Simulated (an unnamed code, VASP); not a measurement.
# TiN in VASP and in the unnamed code

```
CELL_PARAMETERS angstrom
2.12364 2.12364 0.00000
-2.12364 2.12364 0.00000
0.00000 0.00000 4.24727
ATOMIC_POSITIONS crystal
Ti 0.00000 0.00000 0.00000
Ti 0.50000 0.50000 0.50000
N 0.50000 0.50000 0.00000
N 0.00000 0.00000 0.50000
```

Alike in both runs: task single point; functional PBE; k mesh 12 × 12 × 9; occupations fermi-dirac, width 0.08 eV; no spin polarisation.

```csv
,VASP,unnamed code
version,VASP 6.6.1,unnamed code
potentials or method,"VASP PAW PBE potentials, release 64 (Ti_sv, N), cutoff 520 eV","all-electron LAPW, scalar-relativistic"
```

The unnamed code gave:

- pressure (GPa): 0.0

Task: Which values does VASP return?

Result: Pressure (GPa): 0.4.

The unnamed code ran all-electron here, so the differences hold the error of VASP's frozen core and of both bases.

Caveats: the run breaks the cell's symmetry a little (VASP).

Cost of the runs:

|  | VASP | unnamed code |
| --- | --- | --- |
| wall time | not given | 59 s |
| run on | 1 core | 1 thread |
| processor | Intel Xeon Platinum 8375C (Ice Lake) | Intel Xeon Platinum 8488C (Sapphire Rapids) |
| launch command | `mpirun -np 1 vasp_std > vasp.out` | `dft run input.yaml --threads 1 --pin off --max-ram 3584MiB --backend cpu --events-out ev --progress --plain --runs-dir out` |

Each run was timed once on a shared host, so it is rough. A time includes anything else that the run computed. The unnamed code was a development build.
